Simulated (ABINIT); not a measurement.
# PdS (P4mm) in ABINIT: equation of state

How stiff is PdS in PBE, and what volume does it want? The cell is scaled to several volumes.

Everything below comes from runs of ABINIT 10.8.3 (patched build). Logs are shortened: lines on timing, memory, paths and dates and some standing lists are left out, and cuts for length are marked. The log counts tension as positive stress, the text compression.

## Step 1: Starting point

It takes space group P4mm (No. 99, tetragonal). The conventional cell has a = 3.202 Å, b = 3.202 Å, c = 4.078 Å, α = 90.00°, β = 90.00°, γ = 90.00°. Around Pd (site symmetry 4mm) lie 4 S at 2.39 Å. Around S (site symmetry 4mm) lie 4 Pd at 2.39 Å.

The cell was built by a generator and needn't be a form met in nature.

## Step 2: Equation of state, PBE

Contents of run.abi:

```
ndtset 7
getwfk -1
scalecart1 3*0.9795861087
scalecart2 3*0.9864848297
scalecart3 3*0.9932883884
scalecart4 3*1.0000000000
scalecart5 3*1.0066227096
scalecart6 3*1.0131594038
scalecart7 3*1.0196128224

pp_dirpath "./"
pseudos "Pd.GGA_PBE-JTH.xml, S.GGA_PBE-JTH.xml"

acell 6.0502416469 6.0502416469 7.7068133623
rprim
     1.0000000000     0.0000000000     0.0000000000
     0.0000000000     1.0000000000     0.0000000000
     0.0000000000     0.0000000000     1.0000000000
ntypat 2
znucl 46 16
natom 2
typat 1 2
xred
     0.5000000000     0.5000000000     0.3432400000
     0.0000000000     0.0000000000     0.1567600000

ecut 22.0
pawecutdg 44.0
pawxcdev 0

kptopt 1
ngkpt 8 8 7
nshiftk 1
shiftk 0.0 0.0 0.0

ixc 11

nband 16
occopt 3
tsmear 0.05 eV

nstep 100
tolvrs 1.0e-9

iomode 3
prtwf 1
prtden 0
prteig 0
prtebands 0
enunit 1
```

Potentials or basis: JTH PAW PBE v2.0.

The run is started by

```bash
$ abinit run.abi > log 2>&1
```

run.abo:

```text
.Version 10.8.3 of ABINIT
 DATASET    1 : space group P4 m m (# 99); Bravais tP (primitive tetrag.)
================================================================================
 Values of the parameters that define the memory need for DATASET  1.
     intxc =       0    ionmov =       0      iscf =      17    lmnmax =      18
     lnmax =       6     mgfft =      32  mpssoang =       3    mqgrid =    3001
     natom =       2  nloc_mem =       2    nspden =       1   nspinor =       1
    nsppol =       1      nsym =       8    n1xccc =       1    ntypat =       2
    occopt =       3   xclevel =       2
       mpw =        1324          nfft =       23328          nkpt =          60
 PAW method is used; the additional fine FFT grid is defined by:
   mgfftf=        48    nfftf =     62208
================================================================================
================================================================================
[... 71 lines left out ...]
 DATASET    7 : space group P4 m m (# 99); Bravais tP (primitive tetrag.)
================================================================================
 Values of the parameters that define the memory need for DATASET  7.
     intxc =       0    ionmov =       0      iscf =      17    lmnmax =      18
     lnmax =       6     mgfft =      36  mpssoang =       3    mqgrid =    3001
     natom =       2  nloc_mem =       2    nspden =       1   nspinor =       1
    nsppol =       1      nsym =       8    n1xccc =       1    ntypat =       2
    occopt =       3   xclevel =       2
       mpw =        1501          nfft =       32400          nkpt =          60
 PAW method is used; the additional fine FFT grid is defined by:
   mgfftf=        48    nfftf =     76800
================================================================================
================================================================================

--------------------------------------------------------------------------------
------------- Echo of variables that govern the present computation ------------
--------------------------------------------------------------------------------
 -outvars: echo values of preprocessed input variables --------
            acell      6.0502416469E+00  6.0502416469E+00  7.7068133623E+00 Bohr
              amu      1.06420000E+02  3.20660000E+01
             ecut      2.20000000E+01 Hartree
           enunit           1
           getwfk          -1
                       outvar_i_n : Printing only first  50 k-points.
              ixc          11
           jdtset        1    2    3    4    5    6    7
                       outvar_i_n : Printing only first  50 k-points.
         kptrlatt        8    0    0      0    8    0      0    0    7
          kptrlen1     4.74138614E+01
          kptrlen2     4.77477728E+01
          kptrlen3     4.80770782E+01
          kptrlen4     4.84019332E+01
          kptrlen5     4.87224851E+01
          kptrlen6     4.90388738E+01
          kptrlen7     4.93512317E+01
            natom           2
            nband          16
           ndtset           7
            ngfft1         27      27      32
            ngfft2         27      27      36
            ngfft3         27      27      36
            ngfft4         27      27      36
            ngfft5         27      27      36
            ngfft6         27      27      36
            ngfft7         30      30      36
          ngfftdg1         36      36      48
          ngfftdg2         36      36      48
          ngfftdg3         36      36      48
          ngfftdg4         40      40      48
          ngfftdg5         40      40      48
          ngfftdg6         40      40      48
          ngfftdg7         40      40      48
             nkpt          60
            nstep         100
             nsym           8
           ntypat           2
                       prtocc : prtvol=0, do not print more k-points.
           occopt           3
        pawecutdg      4.40000000E+01 Hartree
         pawxcdev           0
           prtden           0
        prtebands           0
           prteig           0
            rprim1     9.7958610870E-01  0.0000000000E+00  0.0000000000E+00
                       0.0000000000E+00  9.7958610870E-01  0.0000000000E+00
                       0.0000000000E+00  0.0000000000E+00  9.7958610870E-01
            rprim2     9.8648482970E-01  0.0000000000E+00  0.0000000000E+00
                       0.0000000000E+00  9.8648482970E-01  0.0000000000E+00
                       0.0000000000E+00  0.0000000000E+00  9.8648482970E-01
            rprim3     9.9328838840E-01  0.0000000000E+00  0.0000000000E+00
                       0.0000000000E+00  9.9328838840E-01  0.0000000000E+00
                       0.0000000000E+00  0.0000000000E+00  9.9328838840E-01
            rprim4     1.0000000000E+00  0.0000000000E+00  0.0000000000E+00
                       0.0000000000E+00  1.0000000000E+00  0.0000000000E+00
                       0.0000000000E+00  0.0000000000E+00  1.0000000000E+00
            rprim5     1.0066227096E+00  0.0000000000E+00  0.0000000000E+00
                       0.0000000000E+00  1.0066227096E+00  0.0000000000E+00
                       0.0000000000E+00  0.0000000000E+00  1.0066227096E+00
            rprim6     1.0131594038E+00  0.0000000000E+00  0.0000000000E+00
                       0.0000000000E+00  1.0131594038E+00  0.0000000000E+00
                       0.0000000000E+00  0.0000000000E+00  1.0131594038E+00
            rprim7     1.0196128224E+00  0.0000000000E+00  0.0000000000E+00
                       0.0000000000E+00  1.0196128224E+00  0.0000000000E+00
                       0.0000000000E+00  0.0000000000E+00  1.0196128224E+00
          spgroup          99
           tolvrs      1.00000000E-09
           tsmear      1.83746611E-03 Hartree
            typat      1  2
           useylm           1
                       outvars : Printing only first  50 k-points.
           xangst1     1.5681459314E+00  1.5681459314E+00  1.3712495104E+00
                       0.0000000000E+00  0.0000000000E+00  6.2625880799E-01
           xangst2     1.5791895764E+00  1.5791895764E+00  1.3809065153E+00
                       0.0000000000E+00  0.0000000000E+00  6.3066922659E-01
           xangst3     1.5900808833E+00  1.5900808833E+00  1.3904303095E+00
                       0.0000000000E+00  0.0000000000E+00  6.3501880701E-01
           xangst4     1.6008249989E+00  1.6008249989E+00  1.3998253939E+00
                       0.0000000000E+00  0.0000000000E+00  6.3930960477E-01
           xangst5     1.6114267980E+00  1.6114267980E+00  1.4090960309E+00
                       0.0000000000E+00  0.0000000000E+00  6.4354356663E-01
           xangst6     1.6218909015E+00  1.6218909015E+00  1.4182462615E+00
                       0.0000000000E+00  0.0000000000E+00  6.4772253801E-01
           xangst7     1.6322216953E+00  1.6322216953E+00  1.4272799207E+00
                       0.0000000000E+00  0.0000000000E+00  6.5184827051E-01
            xcart1     2.9633663358E+00  2.9633663358E+00  2.5912860250E+00
                       0.0000000000E+00  0.0000000000E+00  1.1834576310E+00
            xcart2     2.9842358003E+00  2.9842358003E+00  2.6095351193E+00
                       0.0000000000E+00  0.0000000000E+00  1.1917921143E+00
            xcart3     3.0048173874E+00  3.0048173874E+00  2.6275324821E+00
                       0.0000000000E+00  0.0000000000E+00  1.2000116300E+00
            xcart4     3.0251208234E+00  3.0251208234E+00  2.6452866185E+00
                       0.0000000000E+00  0.0000000000E+00  1.2081200627E+00
            xcart5     3.0451553202E+00  3.0451553202E+00  2.6628055836E+00
                       0.0000000000E+00  0.0000000000E+00  1.2161210910E+00
            xcart6     3.0649296099E+00  3.0649296099E+00  2.6800970133E+00
                       0.0000000000E+00  0.0000000000E+00  1.2240182024E+00
            xcart7     3.0844519809E+00  3.0844519809E+00  2.6971681551E+00
                       0.0000000000E+00  0.0000000000E+00  1.2318147069E+00
             xred      5.0000000000E-01  5.0000000000E-01  3.4324000000E-01
                       0.0000000000E+00  0.0000000000E+00  1.5676000000E-01
            znucl       46.00000   16.00000

================================================================================

 chkinp: Checking input parameters for consistency, jdtset=   1.

 chkinp: Checking input parameters for consistency, jdtset=   2.

 chkinp: Checking input parameters for consistency, jdtset=   3.

 chkinp: Checking input parameters for consistency, jdtset=   4.
[... 31 lines left out ...]
 getcut: wavevector=  0.0000  0.0000  0.0000  ngfft=  27  27  32
         ecut(hartree)=     22.000   => boxcut(ratio)=   2.00750

 Fine grid specifications (used for densities):

 getcut: wavevector=  0.0000  0.0000  0.0000  ngfft=  36  36  48
         ecut(hartree)=     44.000   => boxcut(ratio)=   2.03421

--- Pseudopotential description ------------------------------------------------
- pspini: atom type   1  psp file is ./Pd.GGA_PBE-JTH.xml
 Pseudopotential format is: paw10
 basis_size (lnmax)=  6 (lmn_size= 18), orbitals=   0   0   1   1   2   2
 Spheres core radius: rc_sph= 2.51164926
 Shapefunction is SIN type: shapef(r)=[sin(pi*r/rshp)/(pi*r/rshp)]**2
 Radius for shape functions =  2.51164926
 Compensation charge density is not taken into account in XC energy/potential

- pspini: atom type   2  psp file is ./S.GGA_PBE-JTH.xml
 Pseudopotential format is: paw10
 basis_size (lnmax)=  4 (lmn_size=  8), orbitals=   0   0   1   1
 Spheres core radius: rc_sph= 1.90380259
 Shapefunction is SIN type: shapef(r)=[sin(pi*r/rshp)/(pi*r/rshp)]**2
 Radius for shape functions =  1.40128485
 Compensation charge density is not taken into account in XC energy/potential

   1.17050629E+03                                ecore*ucvol(ha*bohr**3)
--------------------------------------------------------------------------------

================================================================================

--- !BeginCycle
iteration_state: {dtset: 1, }
solver: {iscf: 17, nstep: 100, nline: 4, wfoptalg: 10, }
tolerances: {tolvrs: 1.00E-09, }
...

     iter   Etot(hartree)      deltaE(h)  residm     nres2
 ETOT  1  -133.18048427154    -1.332E+02 7.351E+01 6.200E+01
 ETOT  2  -139.31806915535    -6.138E+00 8.362E-02 4.480E+01
 ETOT  3  -139.16361921449     1.544E-01 7.225E-02 1.003E+01
 ETOT  4  -139.17469133782    -1.107E-02 4.993E-02 7.562E+00
 ETOT  5  -139.16741952734     7.272E-03 5.260E-03 5.771E+00
 ETOT  6  -139.14403874448     2.338E-02 6.689E-03 7.465E-01
 ETOT  7  -139.14443342575    -3.947E-04 1.020E-02 6.404E-02
 ETOT  8  -139.14495801116    -5.246E-04 2.740E-03 7.596E-02
 ETOT  9  -139.14482352682     1.345E-04 2.481E-03 2.516E-02
 ETOT 10  -139.14477778741     4.574E-05 8.117E-04 7.428E-03
[... 1305 lines left out ...]
 Cartesian components of stress tensor (hartree/bohr^3)
  sigma(1 1)=  2.10316503E-04  sigma(3 2)=  0.00000000E+00
  sigma(2 2)=  2.10316503E-04  sigma(3 1)=  0.00000000E+00
  sigma(3 3)=  4.62018400E-05  sigma(2 1)=  0.00000000E+00

-Cartesian components of stress tensor (GPa)         [Pressure= -4.5783E+00 GPa]
- sigma(1 1)=  6.18772514E+00  sigma(3 2)=  0.00000000E+00
- sigma(2 2)=  6.18772514E+00  sigma(3 1)=  0.00000000E+00
- sigma(3 3)=  1.35930506E+00  sigma(2 1)=  0.00000000E+00

== END DATASET(S) ==============================================================
================================================================================

 -outvars: echo values of variables after computation  --------
            acell      6.0502416469E+00  6.0502416469E+00  7.7068133623E+00 Bohr
           etotal1    -1.3914477779E+02
           etotal2    -1.3914574932E+02
           etotal3    -1.3914628794E+02
           etotal4    -1.3914644673E+02
           etotal5    -1.3914626367E+02
           etotal6    -1.3914578242E+02
           etotal7    -1.3914503476E+02
            fcart1    -0.0000000000E+00 -0.0000000000E+00  1.0795430038E-02
                      -0.0000000000E+00 -0.0000000000E+00 -1.0795430038E-02
            fcart2    -0.0000000000E+00 -0.0000000000E+00  7.1964978659E-03
                      -0.0000000000E+00 -0.0000000000E+00 -7.1964978659E-03
            fcart3    -0.0000000000E+00 -0.0000000000E+00  3.8538748505E-03
                      -0.0000000000E+00 -0.0000000000E+00 -3.8538748505E-03
            fcart4    -0.0000000000E+00 -0.0000000000E+00  8.2768507602E-04
                      -0.0000000000E+00 -0.0000000000E+00 -8.2768507602E-04
            fcart5    -0.0000000000E+00 -0.0000000000E+00 -1.9329524430E-03
                      -0.0000000000E+00 -0.0000000000E+00  1.9329524430E-03
            fcart6    -0.0000000000E+00 -0.0000000000E+00 -4.4924999730E-03
                      -0.0000000000E+00 -0.0000000000E+00  4.4924999730E-03
            fcart7    -0.0000000000E+00 -0.0000000000E+00 -6.8231617027E-03
                      -0.0000000000E+00 -0.0000000000E+00  6.8231617027E-03
            rprim1     9.7958610870E-01  0.0000000000E+00  0.0000000000E+00
[... 30 lines left out ...]
           strten6     1.5065354563E-04  1.5065354563E-04  3.3531471680E-05
                       0.0000000000E+00  0.0000000000E+00  0.0000000000E+00
           strten7     2.1031650258E-04  2.1031650258E-04  4.6201840027E-05
                       0.0000000000E+00  0.0000000000E+00  0.0000000000E+00
           xangst1     1.5681459314E+00  1.5681459314E+00  1.3712495104E+00
                       0.0000000000E+00  0.0000000000E+00  6.2625880799E-01
           xangst2     1.5791895764E+00  1.5791895764E+00  1.3809065153E+00
                       0.0000000000E+00  0.0000000000E+00  6.3066922659E-01
           xangst3     1.5900808833E+00  1.5900808833E+00  1.3904303095E+00
                       0.0000000000E+00  0.0000000000E+00  6.3501880701E-01
           xangst4     1.6008249989E+00  1.6008249989E+00  1.3998253939E+00
                       0.0000000000E+00  0.0000000000E+00  6.3930960477E-01
           xangst5     1.6114267980E+00  1.6114267980E+00  1.4090960309E+00
                       0.0000000000E+00  0.0000000000E+00  6.4354356663E-01
           xangst6     1.6218909015E+00  1.6218909015E+00  1.4182462615E+00
                       0.0000000000E+00  0.0000000000E+00  6.4772253801E-01
           xangst7     1.6322216953E+00  1.6322216953E+00  1.4272799207E+00
                       0.0000000000E+00  0.0000000000E+00  6.5184827051E-01
             xred      5.0000000000E-01  5.0000000000E-01  3.4324000000E-01
                       0.0000000000E+00  0.0000000000E+00  1.5676000000E-01
 Calculation completed.
```

Wall time 17 min (1 thread of AMD EPYC, shared host); peak memory 0.18 GiB.

What came out:

| Item | Value |
| --- | --- |
| Equilibrium volume | 20.88 Å³/atom |
| Bulk modulus at fixed shape and positions | 89 GPa |
| Pressure derivative of the bulk modulus | 5.0 |

Energy against volume, from the lowest point:
```
volume (Å³/atom)  energy (meV/atom)
          19.648              22.71
          20.066               9.49
          20.484               2.16
          20.902               0.00
          21.320               2.49
          21.738               9.04
          22.156              19.21
```

Caveat: pressures at fixed basis lie under the slope of the energies; the cell was scaled at fixed shape and fractional positions, which overstates the stiffness of a crystal with free parameters, most of all of layers and chains; this functional lacks dispersion, which binds the layers, so the pressure and a relaxed spacing across them are unreliable.
